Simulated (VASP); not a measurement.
# GdO (Pm-3m) in VASP: further runs

Aim: see how the results for GdO move with the level of theory and the settings. Levels: PBEsol+U, PBE+U. Tasks: single point.

All numbers are computed with VASP 6.6.1; they aren't measurements. Logs are shortened: lines on timing, memory, paths and dates and some standing lists are left out, and cuts for length are marked.

## Step 1: The structure

The structure is cubic, space group Pm-3m (No. 221). Conventional cell: a = 2.802 Å, b = 2.802 Å, c = 2.802 Å, α = 90.00°, β = 90.00°, γ = 90.00°. Around Gd (site symmetry m-3m) lie 8 O at 2.43 Å. Around O (site symmetry m-3m) lie 8 Gd at 2.43 Å.

The cell comes from a database or a generator and needn't be the stable form of this composition.

## Step 2: Single point, PBEsol+U, collinear spin, ferromagnetic start

The input, INCAR:

```
SYSTEM = GdO
PREC     = Accurate       ! precision mode
ENCUT    = 520            ! plane-wave cutoff, eV
EDIFF    = 1E-6           ! SCF threshold, eV
ISMEAR   = 0              ! smearing method
SIGMA    = 0.05           ! smearing width, eV
LREAL    = .False.        ! projectors in reciprocal space
LASPH    = .True.         ! aspherical terms in the spheres
NELM     = 150            ! most SCF steps
ALGO     = Normal         ! electronic algorithm
ISIF     = 2              ! what is computed and relaxed
LWAVE    = .False.        ! write WAVECAR
LCHARG   = .False.        ! write CHGCAR
ISPIN    = 2              ! spin polarisation
MAGMOM   = 7 0            ! initial moments
LORBIT   = 11             ! projections on sites
NUPDOWN  = 1              ! fixed moment
LMAXMIX  = 6              ! l up to which the mixer works
LDAU     = .True.         ! DFT+U
LDAUTYPE = 2            
LDAUL    = 3 -1           ! shell
LDAUU    = 5 0            ! U, eV
LDAUJ    = 0 0          
LDAUPRINT= 1            
GGA      = PS             ! functional
NBANDS   = 23             ! bands
```

The input, KPOINTS:

```
regular mesh
0
Gamma
  7 7 7
  0 0 0
```

The input, POSCAR:

```
GdO
1.0
    2.8018137600      0.0000000000      0.0000000000
    0.0000000000      2.8018137600      0.0000000000
    0.0000000000      0.0000000000      2.8018137600
Gd O
1 1
Direct
    0.0000000000      0.0000000000      0.0000000000
    0.5000000000      0.5000000000      0.5000000000
```

Potentials or basis: VASP PAW PBE potentials, release 64 (Gd, O).

Run with:

```console
$ cat potpaw_PBE.64/Gd/POTCAR potpaw_PBE.64/O/POTCAR > POTCAR
$ mpirun -np 1 vasp_std > vasp.out
```

OUTCAR:

```text
SYSTEM = GdO
   PREC = Accurate
   ENCUT = 520
   EDIFF = 1E-6
   ISMEAR = 0
   LREAL = .False.
   LASPH = .True.
   NELM = 150
   ISIF = 2
   ISPIN = 2
   LORBIT = 11
   NUPDOWN = 1
   GGA = PS

 ion  position               nearest neighbor table
   1  0.000  0.000  0.000-   2 2.43   2 2.43   2 2.43   2 2.43   2 2.43   2 2.43   2 2.43   2 2.43

   2  0.500  0.500  0.500-   1 2.43   1 2.43   1 2.43   1 2.43   1 2.43   1 2.43   1 2.43   1 2.43

  LATTYP: Found a simple cubic cell.
 ALAT       =     2.8018137600

  Lattice vectors:

 A1 = (   2.8018137600,   0.0000000000,   0.0000000000)
 A2 = (   0.0000000000,   2.8018137600,   0.0000000000)
 A3 = (   0.0000000000,   0.0000000000,   2.8018137600)

Analysis of symmetry for initial positions (statically):
=====================================================================
 Subroutine PRICEL returns:
 Original cell was already a primitive cell.

 Routine SETGRP: Setting up the symmetry group for a
 simple cubic supercell.

 Subroutine GETGRP returns: Found 48 space group operations
 (whereof 48 operations were pure point group operations)
 out of a pool of 48 trial point group operations.

The static configuration has the point symmetry O_h .

Analysis of symmetry for dynamics (positions and initial velocities):
=====================================================================
 Subroutine PRICEL returns:
 Original cell was already a primitive cell.

 Routine SETGRP: Setting up the symmetry group for a
 simple cubic supercell.

 Subroutine GETGRP returns: Found 48 space group operations
 (whereof 48 operations were pure point group operations)
 out of a pool of 48 trial point group operations.

The dynamic configuration has the point symmetry O_h .

Analysis of structural, dynamic, and magnetic symmetry:
=====================================================================
 Subroutine PRICEL returns:
 Original cell was already a primitive cell.

 Routine SETGRP: Setting up the symmetry group for a
 simple cubic supercell.

 Subroutine GETGRP returns: Found 48 space group operations
 (whereof 48 operations were pure point group operations)
 out of a pool of 48 trial point group operations.

The overall configuration has the point symmetry O_h .

 Subroutine INISYM returns: Found 48 space group operations
 (whereof 48 operations are pure point group operations),
 and found     1 'primitive' translations

----------------------------------------------------------------------------------------

                                     Primitive cell

  volume of cell :      21.9947

  direct lattice vectors                    reciprocal lattice vectors
     2.801813760  0.000000000  0.000000000     0.356911660  0.000000000  0.000000000
     0.000000000  2.801813760  0.000000000     0.000000000  0.356911660  0.000000000
     0.000000000  0.000000000  2.801813760     0.000000000  0.000000000  0.356911660

  length of vectors
     2.801813760  2.801813760  2.801813760     0.356911660  0.356911660  0.356911660

  position of ions in fractional coordinates (direct lattice)
     0.000000000  0.000000000  0.000000000
     0.500000000  0.500000000  0.500000000

  ion indices of the primitive-cell ions
   primitive index   ion index
                 1           1
                 2           2

----------------------------------------------------------------------------------------

 KPOINTS: regular mesh

[... 95 lines left out ...]
   LEPSILON=     F    determine dielectric tensor
   LRPA    =     F    only Hartree local field effects (RPA)
 spin polarized calculation
 Gauss-broadening in eV      SIGMA  =   0.05
  energy-cutoff  :      520.00
  volume of cell :       21.99
 maximum number of plane-waves:       619
 NGX is ok and might be reduce to    24
   NGX = 11   NGY = 11   NGZ = 11

 number of electron      24.0000000 magnetization       7.0000000

 number of electron      23.9999999 magnetization      -1.0076952

 Free energy of the ion-electron system (eV)
  ---------------------------------------------------
  ext. energy  EPLUGINS =         0.00000000
  ---------------------------------------------------
  free energy    TOTEN  =        -4.36308139 eV

  energy without entropy =       -4.34245647  energy(sigma->0) =       -4.35276893

atom =   1  type =  1  l = 3

 onsite density matrix

spin component  1

  0.5636  0.0000 -0.3254  0.0000 -0.0000  0.0000 -0.0000
  0.0000  0.0225  0.0000 -0.0000  0.0000 -0.0000 -0.0000
 -0.3254  0.0000  0.7316  0.0000 -0.0000  0.0000 -0.0000
  0.0000 -0.0000  0.0000  0.3115 -0.0000 -0.0000 -0.0000
 -0.0000  0.0000 -0.0000 -0.0000  0.7316 -0.0000  0.3254
  0.0000 -0.0000  0.0000 -0.0000 -0.0000  0.9837 -0.0000
 -0.0000 -0.0000 -0.0000 -0.0000  0.3254 -0.0000  0.5636

spin component  2

  0.6109  0.0000  0.4690 -0.0000 -0.0000  0.0000 -0.0000
  0.0000  0.5171  0.0000 -0.0000  0.0000 -0.0000 -0.0000
  0.4690  0.0000  0.3688  0.0000  0.0000  0.0000  0.0000
 -0.0000 -0.0000  0.0000  0.9742 -0.0000  0.0000  0.0000
 -0.0000  0.0000  0.0000 -0.0000  0.3688 -0.0000 -0.4690
  0.0000 -0.0000  0.0000  0.0000 -0.0000  0.0055 -0.0000
 -0.0000 -0.0000  0.0000  0.0000 -0.4690 -0.0000  0.6109

 occupancies and eigenvectors

  o =  0.0055  v =  0.0000  0.0000  0.0000  0.0000  0.0000  0.0000  0.0000 -0.0008 -0.0000  0.0011  0.0000  0.3333 -0.9068  0.2582      0.0000  0.0000  0.0000  0.0000  0.0000  0.0000  0.0000  0.0000  0.0000  0.0000  0.0000  0.0000  0.0000  0.0000
  o =  0.0055  v =  0.0000  0.0000  0.0000  0.0000  0.0000  0.0000  0.0000  0.6123  0.0000 -0.7905  0.0000  0.0080  0.0032  0.0062      0.0000  0.0000  0.0000  0.0000  0.0000  0.0000  0.0000  0.0000  0.0000  0.0000  0.0000  0.0000  0.0000  0.0000
  o =  0.0055  v =  0.0000  0.0000  0.0000  0.0000  0.0000  0.0000  0.0000 -0.0064  0.0000  0.0083 -0.0000  0.7168  0.4216  0.5553      0.0000  0.0000  0.0000  0.0000  0.0000  0.0000  0.0000  0.0000  0.0000  0.0000  0.0000  0.0000  0.0000  0.0000
  o =  0.0225  v =  0.0000  1.0000  0.0000  0.0000  0.0000 -0.0000 -0.0000  0.0000  0.0000  0.0000  0.0000  0.0000  0.0000  0.0000      0.0000  0.0000  0.0000  0.0000  0.0000  0.0000  0.0000  0.0000  0.0000  0.0000  0.0000  0.0000  0.0000  0.0000
  o =  0.3115  v = -0.0008 -0.0000 -0.0006  0.9973  0.0448 -0.0000 -0.0578  0.0000  0.0000  0.0000  0.0000  0.0000  0.0000  0.0000      0.0000  0.0000  0.0000  0.0000  0.0000  0.0000  0.0000  0.0000  0.0000  0.0000  0.0000  0.0000  0.0000  0.0000
  o =  0.3115  v =  0.0118 -0.0000  0.0091 -0.0731  0.6107 -0.0000 -0.7884  0.0000  0.0000  0.0000  0.0000  0.0000  0.0000  0.0000      0.0000  0.0000  0.0000  0.0000  0.0000  0.0000  0.0000  0.0000  0.0000  0.0000  0.0000  0.0000  0.0000  0.0000
  o =  0.3115  v =  0.7905 -0.0000  0.6123  0.0021 -0.0090 -0.0000  0.0117  0.0000  0.0000  0.0000  0.0000  0.0000  0.0000  0.0000      0.0000  0.0000  0.0000  0.0000  0.0000  0.0000  0.0000  0.0000  0.0000  0.0000  0.0000  0.0000  0.0000  0.0000
  o =  0.5171  v =  0.0000  0.0000  0.0000  0.0000  0.0000  0.0000  0.0000 -0.0000  1.0000  0.0000 -0.0000  0.0000 -0.0000 -0.0000      0.0000  0.0000  0.0000  0.0000  0.0000  0.0000  0.0000  0.0000  0.0000  0.0000  0.0000  0.0000  0.0000  0.0000
  o =  0.9742  v =  0.0000  0.0000  0.0000  0.0000  0.0000  0.0000  0.0000  0.0000 -0.0000 -0.0000 -0.9922 -0.0765 -0.0000  0.0988      0.0000  0.0000  0.0000  0.0000  0.0000  0.0000  0.0000  0.0000  0.0000  0.0000  0.0000  0.0000  0.0000  0.0000
  o =  0.9742  v =  0.0000  0.0000  0.0000  0.0000  0.0000  0.0000  0.0000  0.7906  0.0000  0.6124 -0.0000  0.0000  0.0000 -0.0000      0.0000  0.0000  0.0000  0.0000  0.0000  0.0000  0.0000  0.0000  0.0000  0.0000  0.0000  0.0000  0.0000  0.0000
  o =  0.9742  v =  0.0000  0.0000  0.0000  0.0000  0.0000  0.0000  0.0000  0.0000 -0.0000  0.0000  0.1249 -0.6076  0.0000  0.7844      0.0000  0.0000  0.0000  0.0000  0.0000  0.0000  0.0000  0.0000  0.0000  0.0000  0.0000  0.0000  0.0000  0.0000
  o =  0.9837  v =  0.0027  0.0000 -0.0035 -0.0000  0.7896  0.0500  0.6116  0.0000  0.0000  0.0000  0.0000  0.0000  0.0000  0.0000      0.0000  0.0000  0.0000  0.0000  0.0000  0.0000  0.0000  0.0000  0.0000  0.0000  0.0000  0.0000  0.0000  0.0000
  o =  0.9837  v = -0.6124 -0.0000  0.7906  0.0000  0.0037 -0.0048  0.0028  0.0000  0.0000  0.0000  0.0000  0.0000  0.0000  0.0000      0.0000  0.0000  0.0000  0.0000  0.0000  0.0000  0.0000  0.0000  0.0000  0.0000  0.0000  0.0000  0.0000  0.0000
  o =  0.9837  v =  0.0031 -0.0000 -0.0040 -0.0000  0.0395 -0.9987  0.0306  0.0000  0.0000  0.0000  0.0000  0.0000  0.0000  0.0000      0.0000  0.0000  0.0000  0.0000  0.0000  0.0000  0.0000  0.0000  0.0000  0.0000  0.0000  0.0000  0.0000  0.0000

 number of electron      23.9999998 magnetization       0.9999876

 Free energy of the ion-electron system (eV)
  ---------------------------------------------------
  ext. energy  EPLUGINS =         0.00000000
  ---------------------------------------------------
  free energy    TOTEN  =       -12.79311565 eV

  energy without entropy =      -12.78460107  energy(sigma->0) =      -12.78885836

 E-fermi :   6.6640     XC(G=0): -13.8465

 val. band max:        8.4309031037   @ k =   0.4286   0.4286   0.0000
 cond. band min:       6.6899659807   @ k =   0.2857   0.2857   0.1429
 fundamental gap:     -1.7409371230
 Fermi energy:         8.4378830661

 spin component 1

 k-point     1 :       0.0000    0.0000    0.0000
  band No.  band energies     occupation
      1     -35.7405      1.00000
      2     -12.7594      1.00000
      3     -12.1959      1.00000
      4     -12.1959      1.00000
      5     -12.1959      1.00000
      6       3.6739      1.00000
[... 509 lines left out ...]
     22      25.4049      0.00000
     23      25.4049      0.00000
 Fermi energy:         6.6639543804

 spin component 2

 k-point     1 :       0.0000    0.0000    0.0000
  band No.  band energies     occupation
      1     -35.3474      1.00000
      2     -12.7008      1.00000
      3     -11.8263      1.00000
      4     -11.8263      1.00000
      5     -11.8263      1.00000
      6       3.2608      1.00000
[... 509 lines left out ...]
     22      25.8166      0.00000
     23      25.8166      0.00000

------------------------ aborting loop because EDIFF is reached ----------------------------------------

  FORCE on cell =-STRESS in cart. coord.  units (eV):
  Direction    XX          YY          ZZ          XY          YZ          ZX
  --------------------------------------------------------------------------------------
  -------------------------------------------------------------------------------------
  Total        5.1612101      5.1612101      5.1612101      0.0000000      0.0000000     -0.0000000
  in kB      375.9623271    375.9623271    375.9623271      0.0000000      0.0000000     -0.0000000
  external PRESSURE =     375.9623271 kB  Pullay stress =       0.0000000 kB

 VOLUME and BASIS-vectors are now :
 -----------------------------------------------------------------------------
  energy-cutoff  :      520.00
  volume of cell :       21.99
      direct lattice vectors                 reciprocal lattice vectors
     2.801813760  0.000000000  0.000000000     0.356911660  0.000000000  0.000000000
     0.000000000  2.801813760  0.000000000     0.000000000  0.356911660  0.000000000
     0.000000000  0.000000000  2.801813760     0.000000000  0.000000000  0.356911660

 POSITION                                       TOTAL-FORCE (eV/Angst)
 -----------------------------------------------------------------------------------
      0.00000      0.00000      0.00000         0.000000      0.000000      0.000000
      1.40091      1.40091      1.40091         0.000000      0.000000      0.000000
 -----------------------------------------------------------------------------------
    total drift:                                0.000000      0.000000     -0.000000

  FREE ENERGIE OF THE ION-ELECTRON SYSTEM (eV)
  ---------------------------------------------------
  free  energy   TOTEN  =       -12.7931156464 eV

  energy  without entropy=      -12.7846010651  energy(sigma->0) =      -12.78885836

 total charge

# of ion       s       p       d       f       tot
--------------------------------------------------
    1        2.017   5.585   0.727   7.352  15.680
    2        1.554   3.489   0.000   0.000   5.043
--------------------------------------------------
tot          3.571   9.074   0.727   7.352  20.724

 magnetization (x)

# of ion       s       p       d       f       tot
--------------------------------------------------
    1        0.005   0.005   0.303   0.450   0.764
    2       -0.000   0.007   0.000   0.000   0.006
--------------------------------------------------
tot          0.004   0.012   0.303   0.450   0.770
```

Run time: 35 s. Hardware: 1 thread of Intel Xeon Platinum 8488C (Sapphire Rapids), shared host; peak memory 0.16 GiB.

Results:

```yaml
Free_energy: -12.7931 eV
Pressure: 37.6 GPa
Net_moment: 1.00 μB per cell
Site_moments: Gd +0.76; O +0.01 μB
Valence_electrons_inside_the_program's_atomic_spheres: Gd 15.68; O 5.04
```

Eigenvalues of the final occupation matrices:
| site | spin | trace | eigenvalues |
| --- | --- | --- | --- |
| site 1 f | 1 | 3.91 | 0.02 0.31 0.31 0.31 0.98 0.98 0.98 |
| site 1 f | 2 | 3.46 | 0.01 0.01 0.01 0.52 0.97 0.97 0.97 |

Caveat: the moment is held away from its start; the pressure on the cell as given is tens of GPa; the PAW data sets were made with another functional, which shifts forces and pressure a little; spin-orbit coupling is left out, which moves the levels of the heavy elements; the total moment is fixed, so each spin has its own Fermi level; a cell with one magnetic atom can't hold antiferromagnetic order, which such compounds often take. The state reached can hang on the start; a lower one may exist.

## Step 3: Single point, PBE+U, collinear spin, zero start

The input, INCAR:

```
SYSTEM = GdO
PREC = Accurate
ENCUT = 520
EDIFF = 1E-6
ISMEAR = 0
SIGMA = 0.05
LREAL = .FALSE.
LASPH = .TRUE.
NELM = 120
ALGO = Normal
ISIF = 2
LWAVE = .FALSE.
LCHARG = .FALSE.
ISPIN = 2
MAGMOM = 0 0
LORBIT = 11
LMAXMIX = 6
LDAU = .TRUE.
LDAUTYPE = 2
LDAUL = 3 -1
LDAUU = 3 0
LDAUJ = 0 0
LDAUPRINT = 1
GGA = PE
```

The input, KPOINTS:

```
regular mesh
0
G
  7 7 7
  0 0 0
```

POSCAR is that of step 2.

Potentials or basis: VASP PAW PBE potentials, release 64 (Gd, O).

Run with:

```console
$ cat potpaw_PBE.64/Gd/POTCAR potpaw_PBE.64/O/POTCAR > POTCAR
$ mpirun -np 1 vasp_std > vasp.out
```

Run time: 54 s. Hardware: 1 thread of Intel Xeon Platinum 8488C (Sapphire Rapids), shared host; peak memory 0.16 GiB.

Results (log left out):

* Free energy: -19.9367 eV
* Pressure: 51.3 GPa
* Net moment: 7.07 μB per cell
* Site moments: Gd +6.84; O -0.02 μB
* Valence electrons inside the program's atomic spheres: Gd 15.64; O 5.07

Levels at points of the mesh, in eV from the Fermi level:
Spin up:
| k point | band 13 | band 14 | band 15 | band 16 |
| --- | --- | --- | --- | --- |
| (0.00, 0.00, 0.00) | -4.44 | -4.44 | -4.44 | -3.66 |
Spin down:
| k point | band 6 | band 7 | band 8 | band 9 | band 10 | band 11 | band 12 | band 13 |
| --- | --- | --- | --- | --- | --- | --- | --- | --- |
| (0.00, 0.00, 0.00) | -4.91 | -4.91 | -4.91 | -2.80 | -2.80 | 1.26 | 1.26 | 1.26 |

Eigenvalues of the final occupation matrices:
```
    site  spin  trace                         eigenvalues
site 1 f     1   6.93  0.99 0.99 0.99 0.99 0.99 0.99 1.00
site 1 f     2   0.11  0.01 0.01 0.01 0.02 0.02 0.02 0.02
```

Caveat: the pressure on the cell as given is tens of GPa; the bands computed are all filled at some k points, so no gap is given; spin-orbit coupling is left out, which moves the levels of the heavy elements; a cell with one magnetic atom can't hold antiferromagnetic order, which such compounds often take.

## Step 4: Single point, PBE+U, non-collinear spin, random start

The input, INCAR:

```
PREC     = Accurate       # precision mode
ENCUT    = 520            # plane-wave cutoff, eV
EDIFF    = 1E-7           # SCF threshold, eV
ISMEAR   = 0              # smearing method
SIGMA    = 0.05           # smearing width, eV
LREAL    = False          # projectors in reciprocal space
LASPH    = True           # aspherical terms in the spheres
NELM     = 120            # most SCF steps
ALGO     = Normal         # electronic algorithm
ISIF     = 2              # what is computed and relaxed
LWAVE    = False          # write WAVECAR
LCHARG   = True           # write CHGCAR
LNONCOLLINEAR= True           # non-collinear magnetism
MAGMOM   = 1.573 2.783 -1.188 0 0 0 # initial moments
LORBIT   = 11             # projections on sites
LMAXMIX  = 6              # l up to which the mixer works
LDAU     = True           # DFT+U
LDAUTYPE = 2            
LDAUL    = 3 -1           # shell
LDAUU    = 3 0            # U, eV
LDAUJ    = 0 0          
LDAUPRINT= 1            
GGA      = PE             # functional
LVHAR    = True
```

The input, KPOINTS:

```
regular mesh
0
Gamma
  7 7 7
```

POSCAR is that of step 3.

Run with:

```console
$ cat potpaw_PBE.64/Gd/POTCAR potpaw_PBE.64/O/POTCAR > POTCAR
$ mpirun -np 1 vasp_ncl > vasp.out
```

It took 13 min on 1 thread of Intel Xeon Platinum 8488C (Sapphire Rapids), shared host; peak memory 0.38 GiB.

It converged, with:

* Free energy: -20.0487 eV
* Pressure: 50.6 GPa
* Band gap on the k mesh: none (metal or under the smearing width)
* Net moment: 7.22 μB per cell
* Valence electrons inside the program's atomic spheres: Gd 15.63; O 5.07

Levels at points of the mesh, in eV from the Fermi level:
```csv
k point,band 21,band 22,band 23,band 24,band 25,band 26,band 27,band 28
"(0.00, 0.00, 0.00)",-4.15,-4.15,-4.15,-3.47,-3.47,-2.41,-2.41,1.53
```

Moments on the atoms (μB; x, y, z):
```
Gd   3.21  5.66 -2.42
O   -0.01 -0.01  0.00
```

Caveat: the pressure on the cell as given is tens of GPa; spin-orbit coupling is left out, which moves the levels of the heavy elements; a cell with one magnetic atom can't hold antiferromagnetic order, which such compounds often take.

## Step 5: Overview

```csv
level,spin,U,fixed moment (μB),pressure (GPa),moment (μB)
PBEsol+U,"collinear, ferromagnetic start",Gd f U = 5 eV,1,37.6,1.00
PBE+U,"collinear, zero start",Gd f U = 3 eV,-,51.3,7.07
PBE+U,"non-collinear, random start",Gd f U = 3 eV,-,50.6,7.22
```

Alike in all rows: task single point; potentials or basis VASP PAW PBE potentials, release 64 (Gd, O); cell as given; k mesh 7 × 7 × 7; cutoff (eV) 520; smearing gaussian 0.05 eV.

The pressure there spans 37.6 GPa (PBEsol+U) to 51.3 GPa (PBE+U); a positive pressure means that this level wants a larger cell, a negative one a smaller.

Caveats: the pressure on the cell as given is tens of GPa; spin-orbit coupling is left out, which moves the levels of the heavy elements; a cell with one magnetic atom can't hold antiferromagnetic order, which such compounds often take; the moment is held away from its start (some runs); the PAW data sets were made with another functional, which shifts forces and pressure a little (some runs); the total moment is fixed, so each spin has its own Fermi level (some runs); the bands computed are all filled at some k points, so no gap is given (some runs).

Absolute energies hang on the potentials; compare differences alone.
